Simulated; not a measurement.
Level of theory: DFT PBE, scalar-relativistic, plane waves, PAW. All cells share a 420 eV cutoff and Γ-centred k meshes spaced about 0.3 Å⁻¹ or finer (0.25 for metals, 2π included). No spin polarisation in the final relaxations.

Temperature and zero-point effects are left out. All come from trial cells, and lower structures may exist.

**Question.** These unrelaxed guesses for Zr4AgSe3 are each relaxed within their symmetry. Order them by the energy at which they end, lowest first.
A.

```
CELL_PARAMETERS angstrom
4.10375 0.00000 0.00000
-2.05187 3.55395 0.00000
0.00000 0.00000 11.87321
ATOMIC_POSITIONS crystal
Zr 0.33333 0.66667 0.11686
Zr 0.33333 0.66667 0.62798
Zr 0.33333 0.66667 0.37202
Zr 0.33333 0.66667 0.88314
Ag 0.00000 0.00000 0.00000
Se 0.00000 0.00000 0.50000
Se 0.66667 0.33333 0.24650
Se 0.66667 0.33333 0.75350
```

B.

```
CELL_PARAMETERS angstrom
5.72903 0.00000 0.00000
0.00000 5.72903 0.00000
0.00000 0.00000 5.08785
ATOMIC_POSITIONS crystal
Zr 0.73295 0.73295 0.72279
Zr 0.26705 0.26705 0.72279
Zr 0.26705 0.73295 0.72279
Zr 0.73295 0.26705 0.72279
Ag 0.00000 0.00000 0.64052
Se 0.50000 0.50000 0.95276
Se 0.50000 0.00000 0.94745
Se 0.00000 0.50000 0.94745
```

C.

```
CELL_PARAMETERS angstrom
-2.76252 2.76252 5.55018
2.76252 -2.76252 5.55018
2.76252 2.76252 -5.55018
ATOMIC_POSITIONS crystal
Zr 0.75310 0.75310 0.00000
Zr 0.24690 0.24690 0.00000
Zr 0.00000 0.50000 0.50000
Zr 0.50000 0.00000 0.50000
Ag 0.00000 0.00000 0.00000
Se 0.50000 0.50000 0.00000
Se 0.25000 0.75000 0.50000
Se 0.75000 0.25000 0.50000
```

**Answer.** A (ends in P-6m2, 0 meV/atom), C (ends in I4/mmm, 84 meV/atom), B (ends in P4/mmm, 113 meV/atom).

In P-6m2, I4/mmm, P4/mmm an odd number of electrons in the primitive cell allows no gap without spin; a larger cell or a magnetic state could open one. With atoms moved at random, P-6m2 came back. Without a clear test, and held by symmetry: I4/mmm and P4/mmm. Some candidate types were left out of the draw beforehand, so a known form may be missing.

Run times: 6 of the runs behind this (PBE cell relaxation; inputs of 8 atoms) took 74 s to 5.6 min of wall time each (median 3.8 min), on one thread of Intel Xeon at 2.7 GHz. Launch command: `dft run input.yaml --threads 1 --pin off --max-ram 2560MiB --backend cpu --events-out ev --progress --plain --runs-dir out`. The hosts were shared with other jobs. The program was a development build.
